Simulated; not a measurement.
**AlIn₃As₄ and its competing phases**

These are results of DFT PBE, scalar-relativistic, plane waves, PAW, not measurements. All cells share a 420 eV cutoff and Γ-centred k meshes spaced at most about 0.3 Å⁻¹ (about 0.25 or finer for metals, 2π included). No spin polarisation.

Formation energies are uncorrected and refer to the elements' standard structures at the same level.

Temperature and zero-point effects are left out. The k mesh leaves some 4 meV/atom of noise in the energy of each metallic cell. The reference form of As is held partly by dispersion forces, which this level lacks.

The competitors are the elements and 3 reference phases of this chemical system (from databases or known types: AlAs, In3As, InAs), relaxed at the same level; other known phases may be missing.

The candidate was reached from: Al and In ordered on zinc blende sites.

```yaml
crystal:
  lattice:
    - [6.06417, 0.00000, 0.00000]
    - [0.00000, 6.06417, 0.00000]
    - [0.00000, 0.00000, 6.06417]
  atoms:
    - { symbol: Al, position: [0.50000, 0.50000, 0.50000] }
    - { symbol: In, position: [0.00000, 0.00000, 0.50000] }
    - { symbol: In, position: [0.00000, 0.50000, 0.00000] }
    - { symbol: In, position: [0.50000, 0.00000, 0.00000] }
    - { symbol: As, position: [0.26104, 0.26104, 0.26104] }
    - { symbol: As, position: [0.26104, 0.73896, 0.73896] }
    - { symbol: As, position: [0.73896, 0.26104, 0.73896] }
    - { symbol: As, position: [0.73896, 0.73896, 0.26104] }
```

Task: Into what would it decompose?

Result: Its formation energy is -0.294 eV/atom. The lowest competing mixture at this composition is this:

| phase | space group | source | share of atoms | ΔE_f (eV/atom) |
| --- | --- | --- | --- | --- |
| AlAs | F-43m (No. 216) | COD | 0.2500 | -0.487 |
| InAs | F-43m (No. 216) | COD | 0.7500 | -0.244 |

The mixture lies at -0.305 eV/atom, and the candidate lies 11 meV/atom above it. The candidate matches no cell in the subsets of the Crystallography Open Database and the Materials Project at hand. That margin is within the range where metastable phases are often made. Checks: no imaginary mode at Γ (other wave vectors untested).
